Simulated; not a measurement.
The cell is ScAlN2, ordered on the wurtzite lattice (P3m1) with 4 atoms a cell; cell and atoms were relaxed with r2SCAN. The symmetry is P3m1 (No. 156, trigonal); conventional cell a = 3.322 Å, c = 5.167 Å, 12.35 Å³ an atom. Al is surrounded by 4 N at 1.88–1.98 Å; Sc is surrounded by 4 N at 2.02–2.16 Å; N is surrounded by 1 Al at 1.88 Å and 3 Sc at 2.02 Å; N is surrounded by 3 Al at 1.98 Å and 1 Sc at 2.16 Å.

```cif
data_structure
_symmetry_space_group_name_H-M 'P3m1'
_symmetry_Int_Tables_number 156
_cell_length_a 3.3223
_cell_length_b 3.3223
_cell_length_c 5.1666
_cell_angle_alpha 90.000
_cell_angle_beta 90.000
_cell_angle_gamma 120.000
_cell_volume 49.39
loop_
_atom_site_label
_atom_site_type_symbol
_atom_site_symmetry_multiplicity
_atom_site_Wyckoff_symbol
_atom_site_fract_x
_atom_site_fract_y
_atom_site_fract_z
_atom_site_occupancy
Al1 Al 1 b 0.33333 0.66667 0.99899 1
Sc1 Sc 1 c 0.66667 0.33333 0.48570 1
N1 N 1 b 0.33333 0.66667 0.36206 1
N2 N 1 c 0.66667 0.33333 0.90325 1
```

4 runs of a PAW code on this cell differ in the functional (and in the settings that go with it). Levels are in eV from each run's valence top; v1 is the last filled band, c1 the first empty one.

Run A, mean stress +2.7 GPa (compression positive):
```
point     v4     v3     v2     v1    c1    c2
    Γ  -1.49  -0.61  -0.61  -0.33  3.26  5.04
    M  -1.91  -1.50  -0.54  -0.26  3.69  4.89
    K  -2.09  -1.44  -1.34  -0.06  3.26  5.17
    A  -1.55  -1.42  -0.60  -0.60  4.85  5.37
```

Run B, mean stress 0.0 GPa (compression positive):
```
point     v4     v3     v2     v1    c1    c2
    Γ  -1.54  -0.65  -0.65  -0.34  3.79  5.53
    M  -1.96  -1.55  -0.55  -0.27  4.11  5.42
    K  -2.13  -1.46  -1.39  -0.06  3.65  5.66
    A  -1.60  -1.42  -0.63  -0.63  5.42  5.86
```

Run C, mean stress -0.7 GPa (compression positive):
```
point     v4     v3     v2     v1    c1    c2
    Γ  -1.64  -0.60  -0.60  -0.34  5.19  7.51
    M  -2.16  -1.60  -0.57  -0.33  5.75  7.02
    K  -2.25  -1.58  -1.54  -0.10  5.26  7.48
    A  -1.70  -1.57  -0.59  -0.59  6.92  7.90
```

Run D, mean stress -0.6 GPa (compression positive):
```
point     v4     v3     v2     v1    c1    c2
    Γ  -1.62  -0.60  -0.60  -0.34  4.47  6.74
    M  -2.14  -1.60  -0.56  -0.33  5.00  6.27
    K  -2.23  -1.56  -1.53  -0.11  4.52  6.73
    A  -1.69  -1.54  -0.59  -0.59  6.18  7.12
```

Q: Match the runs to PBE, r2SCAN, HSE06, PBE0.

A: A is PBE, B is r2SCAN, C is PBE0, D is HSE06. In order of the gap: PBE 3.21, r2SCAN 3.61, HSE06 4.47, PBE0 5.19 eV. The stress vanishes for r2SCAN, which relaxed the cell.

The calculation is spin-unpolarised, and the structure need not be a phase that has been made.

The stress of a hybrid is loosely converged in these runs.

The meshes of the hybrids are coarse, so their gaps aren't converged to the digits shown.

Wall time of the runs with 4 atoms in the input: PBE band structure, 5.2 s; r2SCAN single point, 11 s; PBE relaxation, 20 s; r2SCAN relaxation, 24 s; PBE0 single point, 52 s; HSE06 single point, 53 s. They ran on 2 threads of Arm Neoverse V2. Launch command: `dft run input.yaml --threads 2 --pin off --max-ram 2211MiB --backend cpu --events-out ev --progress --plain --runs-dir out`. Each time covers all that its run computed. The hosts were shared, and the program was a development build.
